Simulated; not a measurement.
# CuTe (zincblende): the equilibrium volume

At what volume is CuTe (zincblende) free of pressure? The start comes from a prototype table, not from a measured structure.

Program: an electronic-structure code. Level of theory: DFT PBE, scalar-relativistic, plane waves, PAW. These are calculated values, not measurements.

4 further runs of the same task are left out: 1 that didn't finish, 3 set aside as unsound or not needed.

**1. The starting structure**

The structure is cubic, space group F-43m (No. 216). Conventional cell: a = 6.295 Å, b = 6.295 Å, c = 6.295 Å, α = 90.00°, β = 90.00°, γ = 90.00°. Cu (site symmetry -43m) has 4 Te at 2.73 Å as nearest neighbours. Te (site symmetry -43m) has 4 Cu at 2.73 Å as nearest neighbours.

As a file:

```
CELL_PARAMETERS angstrom
0.00000 3.14771 3.14771
3.14771 0.00000 3.14771
3.14771 3.14771 0.00000
ATOMIC_POSITIONS crystal
Cu 0.00000 0.00000 0.00000
Te 0.25000 0.25000 0.25000
```

The moments start at Cu 1.00 μB.

**2. The first run**

input.yaml

```yaml
crystal:
  lattice:
    - [0.0, 3.1477136676, 3.1477136676]
    - [3.1477136676, 0.0, 3.1477136676]
    - [3.1477136676, 3.1477136676, 0.0]
  atoms:
    - { symbol: Cu, position: [0.0, 0.0, 0.0], spin: 1.0 }
    - { symbol: Te, position: [0.25, 0.25, 0.25] }
basis:
  ecutwfc: 420
  ecutrho_ratio: 4
kpoints:
  mp_grid: { grid: [10, 10, 10] }
hamiltonian:
  xc: pbe
scf:
  occupations: { method: gaussian, width: 0.05 }
output:
  forces: true
  stress: true
  eigenvalues: true
  populations: true
magnetization:
  spin_polarized: true
```

On the command line:

```sh
$ dft run input.yaml --threads 4 --pin off --max-ram 9216MiB --backend cpu --events-out ev --progress --plain --runs-dir out
```

Standard output, cut to the lines that bear on the results:

```text
Warning: RAYON_NUM_THREADS=4 ignored (pool sized by the plan → 4); use --threads N
[...]
Pseudopotentials: kind: paw
Pseudopotential: Cu, paw, valence charge 19, recommended cutoff 420 eV (normal), Cu.paw
Pseudopotential: Te, paw, valence charge 16, recommended cutoff 420 eV (normal), Te.paw
Functional definition: PBE
[...]
Crystal: 2 atoms, lattice volume = 62.376 Å³
Basis set: ecut = 420 eV, 1243 PW (Γ), exchange–correlation on 60×60×60 points (8 copies of the dense FFT grid, shifted against one another)
Bands: 22, of which v1, the nominal top of the filled ones, is band 18 counted from 1 (17 counted from 0)
Symmetry: 24 space group operations
Space group: F-43m (ITA 216), of the structure as read, at distance tolerance 4.0e-5 Å
Magnetic group: BNS 216.74 (UNI 1576), of the structure as read, at distance tolerance 4.0e-5 Å
k-points: 47 of 1000 (time reversal used)
[...]
Starting moments: Σ|m| = 1 μB on 1 of 2 sites
[...]
SCF iter   1: F=—  HF=-13605.803950 eV  |F-HF|=—  |Δ(HF+E_count)|=         —  Δρ=8.49e-2 (↑8.49e-2 ↓5.22e-2)  dr2=9.33e0  dr2_m=1.64e-1  M=0.797 μB ∫|m|=0.801 μB  β_m=0.30  ethr=3.10e-3  ⟨swp⟩=5.6  Hψ=9529  notcnv=0
[...]
spin-set hold released at iteration 6 (site moments contracting): the magnetisation degrees of freedom join the quasi-Newton model from the next iteration; the mixer history was flushed
[...]
SCF iter  15: F=-13604.893679 eV  HF=-13604.893679 eV  |F-HF|=4.20e-10  |Δ(HF+E_count)|=  3.24e-10  Δρ=4.87e-7 (↑4.87e-7 ↓4.26e-7)  dr2=3.93e-10  dr2_m=5.77e-12  M=0.000 μB ∫|m|=0.000 μB  ethr=6.60e-12  ⟨swp⟩=3.1  Hψ=5018  notcnv=0
[...]
WARN: the starting moments were not kept: the SCF closed with an absolute magnetisation of 3.5e-6 μB, where they sum to 1 μB in size (1 site). That is at most 0.1 of that sum. Measured as dr2_m measures the in/out step, that magnetisation stands 1.3e-12 eV from none, at or under the [...]
SCF converged after 15 iterations
Magnetization: 0.0000 μB (17.5000 up, 17.5000 down)
Absolute magnetization: 0.0000 μB (∫|ρ↑−ρ↓|, with the PAW one-centre terms)
Spin contamination: 0.0000 ħ² per cell (⟨S²⟩ above its minimum at these occupations)
Per-site moments (μB) at R_I (Å): [(2.134283517038124e-7, 1.1244749999921984), (1.4963641158124826e-6, 1.1244749999921984)]
Free energy (F): -13604.893679 eV
[...]
E sigma→0 (E₀):  -13604.892694 eV
Entropy (-TS):   -0.001970 eV (-0.985 meV/atom)
Fermi energy:    5.963231 eV
[...]
--- Forces (eV/Å), atoms counted from 1 ---
  atom   1  Cu     0.00000000    -0.00000000     0.00000000
  atom   2  Te    -0.00000000     0.00000000    -0.00000000
[...]
--- Stress (GPa, compression-positive) ---
       -6.789781       0.000000      -0.000000
       -0.000000      -6.789781       0.000000
       -0.000000       0.000000      -6.789781
  P = ⅓ Tr σ = -6.7898 GPa (-67.898 kbar)
--- Band table (eV; the first three rows and the last of 94) ---
  k-point 0 ↑: bands = ["-105.8337", "-63.2168", "-63.2168", "-63.2168", "-30.2875", "-30.2875", "-30.2875", "-30.2826", "-30.2826", "-4.9852", "3.3094", "3.3094", "3.3094", "4.0607", "4.0607", "6.9253", "6.9253", "6.9253", "8.0779", "11.5140", "11.5140", "11.5140"]
[...]
--- Löwdin populations: 2 sites ---
  site symbol       q [e]    m [muB]
     0     Cu     18.4692    -0.0000
     1     Te     16.3786     0.0000
  spilling = 0.004349 (of n_electrons = 35.000000)
```

It took 3.8 s on 4 threads of Intel Xeon 6975P-C (Granite Rapids), shared host; peak memory 0.53 GiB.

In short: volume 31.188 Å³/atom, pressure -6.79 GPa, metallic, no moment left.

**3. Stepping to 29.776 Å³/atom**

input.yaml

```yaml
crystal:
  lattice:
    - [0.0, 3.0994845087, 3.0994845087]
    - [3.0994845087, 0.0, 3.0994845087]
    - [3.0994845087, 3.0994845087, 0.0]
  atoms:
    - { symbol: Cu, position: [0.0, 0.0, 0.0], spin: 0.05 }
    - { symbol: Te, position: [0.25, 0.25, 0.25] }
basis:
  ecutwfc: 420
  ecutrho_ratio: 4
kpoints:
  mp_grid: { grid: [10, 10, 10] }
hamiltonian:
  xc: pbe
scf:
  occupations: { method: gaussian, width: 0.05 }
output:
  forces: true
  stress: true
  eigenvalues: true
  populations: true
magnetization:
  spin_polarized: true
```

On the command line:

```sh
$ dft run input.yaml --threads 4 --pin off --max-ram 9216MiB --backend cpu --events-out ev --progress --plain --runs-dir out
```

Standard output, cut to the lines that bear on the results:

```text
Warning: RAYON_NUM_THREADS=4 ignored (pool sized by the plan → 4); use --threads N
[...]
Pseudopotentials: kind: paw
Pseudopotential: Cu, paw, valence charge 19, recommended cutoff 420 eV (normal), Cu.paw
Pseudopotential: Te, paw, valence charge 16, recommended cutoff 420 eV (normal), Te.paw
Functional definition: PBE
[...]
Crystal: 2 atoms, lattice volume = 59.552 Å³
Basis set: ecut = 420 eV, 1211 PW (Γ), exchange–correlation on 60×60×60 points (8 copies of the dense FFT grid, shifted against one another)
Bands: 22, of which v1, the nominal top of the filled ones, is band 18 counted from 1 (17 counted from 0)
Symmetry: 24 space group operations
Space group: F-43m (ITA 216), of the structure as read, at distance tolerance 3.9e-5 Å
Magnetic group: BNS 216.74 (UNI 1576), of the structure as read, at distance tolerance 3.9e-5 Å
k-points: 47 of 1000 (time reversal used)
[...]
Starting moments: Σ|m| = 0.05 μB on 1 of 2 sites
[...]
WARN: the starting moments were not kept: the SCF closed with an absolute magnetisation of 8.4e-6 μB, where they sum to 0.05 μB in size (1 site). That is at most 0.1 of that sum. Measured as dr2_m measures the in/out step, that magnetisation stands 1.2e-11 eV from none, at or under the [...]
SCF converged after 14 iterations
Magnetization: 0.0000 μB (17.5000 up, 17.5000 down)
Absolute magnetization: 0.0000 μB (∫|ρ↑−ρ↓|, with the PAW one-centre terms)
Spin contamination: 0.0000 ħ² per cell (⟨S²⟩ above its minimum at these occupations)
Per-site moments (μB) at R_I (Å): [(5.296115096679163e-7, 1.1072458333078437), (3.022854191928373e-6, 1.1072458333078437)]
Free energy (F): -13605.005318 eV
[...]
E sigma→0 (E₀):  -13605.004450 eV
Entropy (-TS):   -0.001736 eV (-0.868 meV/atom)
Fermi energy:    6.530999 eV
[...]
--- Forces (eV/Å), atoms counted from 1 ---
  atom   1  Cu     0.00000000    -0.00000000    -0.00000000
  atom   2  Te    -0.00000000     0.00000000     0.00000000
[...]
--- Stress (GPa, compression-positive) ---
       -5.822730       0.000000      -0.000000
        0.000000      -5.822730      -0.000000
        0.000000      -0.000000      -5.822730
  P = ⅓ Tr σ = -5.8227 GPa (-58.227 kbar)
--- Band table (eV; the first three rows and the last of 94) ---
[... band rows left out ...]
[...]
--- Löwdin populations: 2 sites ---
  site symbol       q [e]    m [muB]
     0     Cu     18.4652    -0.0000
     1     Te     16.3753     0.0000
  spilling = 0.004558 (of n_electrons = 35.000000)
```

It took 2.3 s on 4 threads of Intel Xeon 6975P-C (Granite Rapids), shared host; peak memory 0.52 GiB.

Result: volume 29.776 Å³/atom, pressure -5.82 GPa, a metal on this mesh, no moment left.

**4. Stepping to 26.799 Å³/atom**

Changes to input.yaml since step 3:

```diff
@@ -2,5 +2,5 @@
   lattice:
-    - [0.0, 3.0994845087, 3.0994845087]
-    - [3.0994845087, 0.0, 3.0994845087]
-    - [3.0994845087, 3.0994845087, 0.0]
+    - [0.0, 2.9925193909, 2.9925193909]
+    - [2.9925193909, 0.0, 2.9925193909]
+    - [2.9925193909, 2.9925193909, 0.0]
   atoms:
```

On the command line:

```sh
$ dft run input.yaml --threads 4 --pin off --max-ram 9216MiB --backend cpu --events-out ev --progress --plain --runs-dir out
```

Standard output, cut to the lines that bear on the results:

```text
Warning: RAYON_NUM_THREADS=4 ignored (pool sized by the plan → 4); use --threads N
[...]
Pseudopotentials: kind: paw
Pseudopotential: Cu, paw, valence charge 19, recommended cutoff 420 eV (normal), Cu.paw
Pseudopotential: Te, paw, valence charge 16, recommended cutoff 420 eV (normal), Te.paw
Functional definition: PBE
[...]
Crystal: 2 atoms, lattice volume = 53.597 Å³
Basis set: ecut = 420 eV, 1067 PW (Γ), exchange–correlation on 60×60×60 points (8 copies of the dense FFT grid, shifted against one another)
Bands: 22, of which v1, the nominal top of the filled ones, is band 18 counted from 1 (17 counted from 0)
Symmetry: 24 space group operations
Space group: F-43m (ITA 216), of the structure as read, at distance tolerance 3.8e-5 Å
Magnetic group: BNS 216.74 (UNI 1576), of the structure as read, at distance tolerance 3.8e-5 Å
k-points: 47 of 1000 (time reversal used)
[...]
Starting moments: Σ|m| = 0.05 μB on 1 of 2 sites
[...]
WARN: the starting moments were not kept: the SCF closed with an absolute magnetisation of 2.6e-6 μB, where they sum to 0.05 μB in size (1 site). That is at most 0.1 of that sum. Measured as dr2_m measures the in/out step, that magnetisation stands 1.2e-12 eV from none, at or under the [...]
SCF converged after 14 iterations
Magnetization: 0.0000 μB (17.5000 up, 17.5000 down)
Absolute magnetization: 0.0000 μB (∫|ρ↑−ρ↓|, with the PAW one-centre terms)
Spin contamination: 0.0000 ħ² per cell (⟨S²⟩ above its minimum at these occupations)
Per-site moments (μB) at R_I (Å): [(2.4515796391043855e-8, 1.0690340982077358), (6.989131016210972e-7, 1.0690340982077358)]
Free energy (F): -13605.163443 eV
[...]
E sigma→0 (E₀):  -13605.162776 eV
Entropy (-TS):   -0.001334 eV (-0.667 meV/atom)
Fermi energy:    7.926775 eV
[...]
--- Forces (eV/Å), atoms counted from 1 ---
  atom   1  Cu     0.00000000    -0.00000000     0.00000000
  atom   2  Te    -0.00000000     0.00000000    -0.00000000
[...]
--- Stress (GPa, compression-positive) ---
       -2.268341       0.000000       0.000000
       -0.000000      -2.268341      -0.000000
        0.000000      -0.000000      -2.268341
  P = ⅓ Tr σ = -2.2683 GPa (-22.683 kbar)
--- Band table (eV; the first three rows and the last of 94) ---
[... band rows left out ...]
[...]
--- Löwdin populations: 2 sites ---
  site symbol       q [e]    m [muB]
     0     Cu     18.4577    -0.0000
     1     Te     16.3651     0.0000
  spilling = 0.005062 (of n_electrons = 35.000000)
```

Wall time 3 s (4 threads of Intel Xeon 6975P-C (Granite Rapids), shared host); peak memory 0.51 GiB.

Result: volume 26.799 Å³/atom, pressure -2.27 GPa, metallic, no moment left.

**5. Next volume: 25.543 Å³/atom**

Changes to input.yaml since step 4:

```diff
@@ -2,5 +2,5 @@
   lattice:
-    - [0.0, 2.9925193909, 2.9925193909]
-    - [2.9925193909, 0.0, 2.9925193909]
-    - [2.9925193909, 2.9925193909, 0.0]
+    - [0.0, 2.9450456227, 2.9450456227]
+    - [2.9450456227, 0.0, 2.9450456227]
+    - [2.9450456227, 2.9450456227, 0.0]
   atoms:
```

On the command line:

```sh
$ dft run input.yaml --threads 4 --pin off --max-ram 9216MiB --backend cpu --events-out ev --progress --plain --runs-dir out
```

Standard output, cut to the lines that bear on the results:

```text
Warning: RAYON_NUM_THREADS=4 ignored (pool sized by the plan → 4); use --threads N
[...]
Pseudopotentials: kind: paw
Pseudopotential: Cu, paw, valence charge 19, recommended cutoff 420 eV (normal), Cu.paw
Pseudopotential: Te, paw, valence charge 16, recommended cutoff 420 eV (normal), Te.paw
Functional definition: PBE
[...]
Crystal: 2 atoms, lattice volume = 51.086 Å³
Basis set: ecut = 420 eV, 965 PW (Γ), exchange–correlation on 60×60×60 points (8 copies of the dense FFT grid, shifted against one another)
Bands: 22, of which v1, the nominal top of the filled ones, is band 18 counted from 1 (17 counted from 0)
Symmetry: 24 space group operations
Space group: F-43m (ITA 216), of the structure as read, at distance tolerance 3.7e-5 Å
Magnetic group: BNS 216.74 (UNI 1576), of the structure as read, at distance tolerance 3.7e-5 Å
k-points: 47 of 1000 (time reversal used)
[...]
Starting moments: Σ|m| = 0.05 μB on 1 of 2 sites
[...]
WARN: the starting moments were not kept: the SCF closed with an absolute magnetisation of 7.9e-6 μB, where they sum to 0.05 μB in size (1 site). That is at most 0.1 of that sum. Measured as dr2_m measures the in/out step, that magnetisation stands 1.3e-11 eV from none, at or under the [...]
SCF converged after 13 iterations
Magnetization: 0.0000 μB (17.5000 up, 17.5000 down)
Absolute magnetization: 0.0000 μB (∫|ρ↑−ρ↓|, with the PAW one-centre terms)
Spin contamination: 0.0000 ħ² per cell (⟨S²⟩ above its minimum at these occupations)
Per-site moments (μB) at R_I (Å): [(3.2918972013590897e-7, 1.052074783881974), (1.9183623299190864e-6, 1.052074783881974)]
Free energy (F): -13605.180926 eV
[...]
E sigma→0 (E₀):  -13605.180311 eV
Entropy (-TS):   -0.001232 eV (-0.616 meV/atom)
Fermi energy:    8.613383 eV
[...]
--- Forces (eV/Å), atoms counted from 1 ---
  atom   1  Cu     0.00000000    -0.00000000     0.00000000
  atom   2  Te    -0.00000000     0.00000000    -0.00000000
[...]
--- Stress (GPa, compression-positive) ---
        0.155052      -0.000000      -0.000000
        0.000000       0.155052      -0.000000
       -0.000000      -0.000000       0.155052
  P = ⅓ Tr σ = 0.1551 GPa (1.551 kbar)
--- Band table (eV; the first three rows and the last of 94) ---
[... band rows left out ...]
[...]
--- Löwdin populations: 2 sites ---
  site symbol       q [e]    m [muB]
     0     Cu     18.4550    -0.0000
     1     Te     16.3594     0.0000
  spilling = 0.005303 (of n_electrons = 35.000000)
```

Wall time 2 s (4 threads of Intel Xeon 6975P-C (Granite Rapids), shared host); peak memory 0.5 GiB.

Result: volume 25.543 Å³/atom, pressure 0.16 GPa, no gap, no moment left.

**6. Next volume: 25.614 Å³/atom**

Changes to input.yaml since step 5:

```diff
@@ -2,5 +2,5 @@
   lattice:
-    - [0.0, 2.9450456227, 2.9450456227]
-    - [2.9450456227, 0.0, 2.9450456227]
-    - [2.9450456227, 2.9450456227, 0.0]
+    - [0.0, 2.9477740129, 2.9477740129]
+    - [2.9477740129, 0.0, 2.9477740129]
+    - [2.9477740129, 2.9477740129, 0.0]
   atoms:
```

On the command line:

```sh
$ dft run input.yaml --threads 4 --pin off --max-ram 9216MiB --backend cpu --events-out ev --progress --plain --runs-dir out
```

Standard output, cut to the lines that bear on the results:

```text
Warning: RAYON_NUM_THREADS=4 ignored (pool sized by the plan → 4); use --threads N
[...]
Pseudopotentials: kind: paw
Pseudopotential: Cu, paw, valence charge 19, recommended cutoff 420 eV (normal), Cu.paw
Pseudopotential: Te, paw, valence charge 16, recommended cutoff 420 eV (normal), Te.paw
Functional definition: PBE
[...]
Crystal: 2 atoms, lattice volume = 51.229 Å³
Basis set: ecut = 420 eV, 965 PW (Γ), exchange–correlation on 60×60×60 points (8 copies of the dense FFT grid, shifted against one another)
Bands: 22, of which v1, the nominal top of the filled ones, is band 18 counted from 1 (17 counted from 0)
Symmetry: 24 space group operations
Space group: F-43m (ITA 216), of the structure as read, at distance tolerance 3.7e-5 Å
Magnetic group: BNS 216.74 (UNI 1576), of the structure as read, at distance tolerance 3.7e-5 Å
k-points: 47 of 1000 (time reversal used)
[...]
Starting moments: Σ|m| = 0.05 μB on 1 of 2 sites
[...]
WARN: the starting moments were not kept: the SCF closed with an absolute magnetisation of 8.0e-6 μB, where they sum to 0.05 μB in size (1 site). That is at most 0.1 of that sum. Measured as dr2_m measures the in/out step, that magnetisation stands 1.3e-11 eV from none, at or under the [...]
SCF converged after 13 iterations
Magnetization: 0.0000 μB (17.5000 up, 17.5000 down)
Absolute magnetization: 0.0000 μB (∫|ρ↑−ρ↓|, with the PAW one-centre terms)
Spin contamination: 0.0000 ħ² per cell (⟨S²⟩ above its minimum at these occupations)
Per-site moments (μB) at R_I (Å): [(3.2190727723767784e-7, 1.0530494616621364), (1.9437792611406e-6, 1.0530494616621364)]
Free energy (F): -13605.180991 eV
[...]
E sigma→0 (E₀):  -13605.180373 eV
Entropy (-TS):   -0.001236 eV (-0.618 meV/atom)
Fermi energy:    8.572718 eV
[...]
--- Forces (eV/Å), atoms counted from 1 ---
  atom   1  Cu     0.00000000    -0.00000000     0.00000000
  atom   2  Te    -0.00000000    -0.00000000     0.00000000
[...]
--- Stress (GPa, compression-positive) ---
       -0.001632       0.000000      -0.000000
        0.000000      -0.001632      -0.000000
       -0.000000      -0.000000      -0.001632
  P = ⅓ Tr σ = -0.0016 GPa (-0.016 kbar)
--- Band table (eV; the first three rows and the last of 94) ---
[... band rows left out ...]
[...]
--- Löwdin populations: 2 sites ---
  site symbol       q [e]    m [muB]
     0     Cu     18.4552    -0.0000
     1     Te     16.3597     0.0000
  spilling = 0.005288 (of n_electrons = 35.000000)
```

It took 1.9 s on 4 threads of Intel Xeon 6975P-C (Granite Rapids), shared host; peak memory 0.51 GiB.

This gives: volume 25.614 Å³/atom, pressure 0.00 GPa, no gap, no moment left.

**7. The volume search in one table**

| step | level | mesh | relaxed | volume (Å³/atom) | pressure (GPa) |
| --- | --- | --- | --- | --- | --- |
| 2 | PBE | 10×10×10 | nothing | 31.188 | -6.79 |
| 3 | PBE | 10×10×10 | nothing | 29.776 | -5.82 |
| 4 | PBE | 10×10×10 | nothing | 26.799 | -2.27 |
| 5 | PBE | 10×10×10 | nothing | 25.543 | 0.16 |
| 6 | PBE | 10×10×10 | nothing | 25.614 | 0.00 |

The cell before and after:

| cell as typed | before | after | change |
| --- | --- | --- | --- |
| a (Å) | 4.452 | 4.169 | -6.4 % |
| b (Å) | 4.452 | 4.169 | -6.4 % |
| c (Å) | 4.452 | 4.169 | -6.4 % |
| volume (Å³/atom) | 31.188 | 25.614 | -17.9 % |
| shortest distance (Å) | 2.726 | 2.553 | -6.4 % |
| space group | F-43m | F-43m | same |

**8. Summary of results**

| quantity | value |
| --- | --- |
| volume | 25.614 Å³/atom |
| pressure | 0.00 GPa |
| conventional cell | a = 5.896 Å, b = 5.896 Å, c = 5.896 Å, α = 90.00°, β = 90.00°, γ = 90.00° |
| gap on the mesh | none (metal) |

Over the 5 runs shown the cell moved from 31.19 to 25.61 Å³/atom, a change of -17.9 %, where the pressure is zero within 0.01 GPa. A run loses the moments it was seeded with; other starts can end magnetic. Spin–orbit coupling is left out, though the cell holds Te; it can open a gap where p bands cross.
